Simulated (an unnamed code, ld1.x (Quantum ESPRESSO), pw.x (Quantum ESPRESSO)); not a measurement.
# Ge (Z = 32): does the TM potential hold in the solid?

Ge, norm-conserving Troullier–Martins (Kleinman–Bylander form), made with ld1.x (Quantum ESPRESSO) 7.5 (PBE, scalar-relativistic). Core [Ar] 3d10, reference 4s2 4p2. Waves: 4s (bound): rc 1.80 bohr; 4p (bound): rc 2.45 bohr; 4d channel at 0.4 Ry: rc 2.45 bohr. Local part: the d channel. Core correction: none.

Atomic tests: cutoffs needed: 18 Ry and 40 Ry (the cutoffs (Ry, on a coarse ladder) from which the occupation-weighted sum of valence levels, in a spherical-Bessel basis at the reference potential, stays within 10 and 1 mRy of its value at 400 Ry); ghost test: no extra level below or beside the all-electron valence levels (s, p, d, f tested) (spherical-Bessel basis up to 400 Ry, 20 bohr box); largest excitation error: -44 meV (all-electron minus pseudo) for 4s2 4p0, out of 7 test configurations.

Crystal test: bcc Ge in pw.x 7.5, no spin, 14³ k-points, Fermi–Dirac smearing 0.01 Ry, cutoffs 50/200 Ry. The reference is all-electron LAPW (unnamed code) with the same functional, mesh and smearing; V0 and B0 come from Birch–Murnaghan fits to the pressures at five volumes. Errors are pseudo minus all-electron; Δ is the rms difference of the E(V) curves that follow from these fits, minima aligned, over ±6 % about the mean V0. Mesh and smearing are coarse, so the numbers serve the comparison and aren't converged zero-temperature values; the lattice is a test structure that the element need not adopt.

| V (Å³/atom) | P all-electron (GPa) | P pseudo (GPa) |
| --- | --- | --- |
| 18.392 | 3.30 | 6.91 |
| 18.876 | 1.36 | 4.61 |
| 19.360 | -0.33 | 2.60 |
| 19.844 | -1.80 | 0.84 |
| 20.328 | -3.08 | -0.69 |

All-electron: a0 = 3.377 Å (V0 = 19.26 Å³/atom), B0 = 64.5 GPa.

Pseudopotential: mean pressure error (GPa): +2.96; a0 (Å): 3.426; a0 error (%): +1.43; B0 error (%): -1.5; Δ (meV/atom): 11.8. This is a poor potential for the solid.

Task: At the middle volume, how do free energy and pressure move when the wave cutoff is lowered (ecutrho kept at four times it)?

Result:

```tsv
cutoff (Ry)	shift of F (meV/atom)	shift of P (GPa)
22	+109.8	-0.51
30	+52.6	-1.39
40	+4.5	-0.37
```

The run at the middle volume (104 k-points, 6 iterations) took about 7.9 s on one core of a shared host (Neoverse-V1, 64 threads, 495 GiB, load 28).
